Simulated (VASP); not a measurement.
# Ta: spin susceptibility from a Zeeman field

Ta, Im-3m (no. 229), 1 atom in the cell. LDA, Zeeman field on the spins; PAW potentials Ta_pv (LDA set).

BEXT (eV): 0.005.

## Input

INCAR.step1:
```
SYSTEM = Ta
ALGO = Normal ; EDIFF = 1E-8
ENCUT = 600 ; GGA = CA
ISMEAR = -5 ; ISPIN = 2
LASPH = .True. ; LCHARG = .True.
LMAXMIX = 4 ; LORBIT = 11
LREAL = .False. ; LWAVE = .False.
MAGMOM = 1*0 ; NBANDS = 12
NELM = 200 ; PREC = Accurate
SIGMA = 0.1 ; VOSKOWN = 1
```

INCAR.step2, as INCAR.step1 but for:
```
- LCHARG = .True.
+ BEXT = -0.005
+ ICHARG = 11
+ LCHARG = .False.
```

INCAR.step3, as INCAR.step2 but for:
```
- BEXT = -0.005
+ BEXT = 0.005
```

INCAR.step4, as INCAR.step3 but for:
```
- BEXT = 0.005
- ICHARG = 11
+ BEXT = -0.005
+ ICHARG = 1
```

INCAR.step5, as INCAR.step4 but for:
```
- BEXT = -0.005
+ BEXT = 0.005
```

KPOINTS:
```
Automatic mesh
0
Gamma
  36 36 36
  0 0 0
```

POSCAR:
```
Ta
1.0
   -1.6512800000      1.6512800000      1.6512800000
    1.6512800000     -1.6512800000      1.6512800000
    1.6512800000      1.6512800000     -1.6512800000
Ta
1
Direct
    0.0000000000      0.0000000000      0.0000000000
```

Commands (each step's output is kept before the next begins):
```
cat potpaw_LDA.64/Ta_pv/POTCAR > POTCAR
cp INCAR.step1 INCAR
mpirun -np 4 vasp_std > vasp.out
cp INCAR.step2 INCAR
mpirun -np 4 vasp_std > vasp.out
cp INCAR.step3 INCAR
mpirun -np 4 vasp_std > vasp.out
cp INCAR.step4 INCAR
mpirun -np 4 vasp_std > vasp.out
cp INCAR.step5 INCAR
mpirun -np 4 vasp_std > vasp.out
```

## Result

- Spin response (muB per atom per eV): 2.18
- Stoner enhancement: 1.66
- Spin susceptibility (1e-6 emu per mole of atoms): 71

Spin moment in the field:

| BEXT (eV) | Density fixed (muB) | Density relaxed (muB) |
|---|---|---|
| -0.005 | 0.0066 | 0.0109 |
| 0.005 | -0.0066 | -0.0109 |

BEXT raises the spin-up levels and lowers the spin-down ones by its value.

Limits: Spin-orbit coupling isn't included.

VASP 6.6.1 took 310 s on 4 cores (Intel Xeon 6975P-C (Granite Rapids)), a shared host.
